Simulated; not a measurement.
Put EuH4 in P6/mmm (No. 191): Eu on 1a; H on 3f and 1b.

Level of theory: DFT PBE, scalar-relativistic, plane waves, PAW. Cutoff 420 eV, Γ-centred mesh, Gaussian smearing, collinear spin.

Formation energies are uncorrected and refer to the elements' standard structures at the same level (H₂ as a molecule).

**Question.** Which cell and coordinates does it relax to?

**Answer.**

Space group P6/mmm (No. 191). a = 4.381 Å, b = 4.381 Å, c = 4.430 Å, α = 90.00°, β = 90.00°, γ = 120.00°
```
atom  site  symmetry       x       y       z
  Eu    1a     6/mmm  0.0000  0.0000  0.0000
   H    3f       mmm  0.5000  0.0000  0.0000
   H    1b     6/mmm  0.0000  0.0000  0.5000
```

Around Eu lie 8 H at 2.19–2.22 Å; around H on a site of symmetry mmm lie 2 Eu at 2.19 Å and 4 H at 2.19 Å; around H on a site of symmetry 6/mmm lie 2 Eu at 2.22 Å. Another local minimum with the same sites may exist.

**Question.** And its energy and gap?

**Answer.** The formation energy is +0.39 eV/atom, the gap on the 12×12×8 mesh of the 5-atom cell is 0 eV (a metal) and the net moment per atom is 1.29 μB. The moment by site is Eu 6.1 μB. It can't be a ground state, since the elements alone are lower.

The last run used collinear spin and Gaussian smearing of 0.10 eV. With hydrogen, zero-point motion can shift formation energies by some tens of meV/atom. The 4f shell of Eu is treated without a Hubbard U, which places its levels poorly. Another magnetic order may lie lower. A structure relaxed within its symmetry needn't be a true minimum. Another cell of EuH4 relaxed alike, in I4/mmm, lies 0.66 eV/atom lower, so this cell isn't the stable form at this level. Site moments count only spheres around the atoms; the net moment includes the space between them.

Wall times with 5 atoms in the input, where recorded: PBE single point, 4.2 s; PBE cell relaxation (3 runs), 15 to 59 s each. They ran on one thread of Intel Xeon 6975P-C (Granite Rapids). Launch command: `dft run input.yaml --threads 1 --pin off --max-ram 2560MiB --backend cpu --events-out ev --progress --plain --runs-dir out`. The times give a sense of scale, and aren't a controlled comparison. The hosts were shared, and the program was a development build.
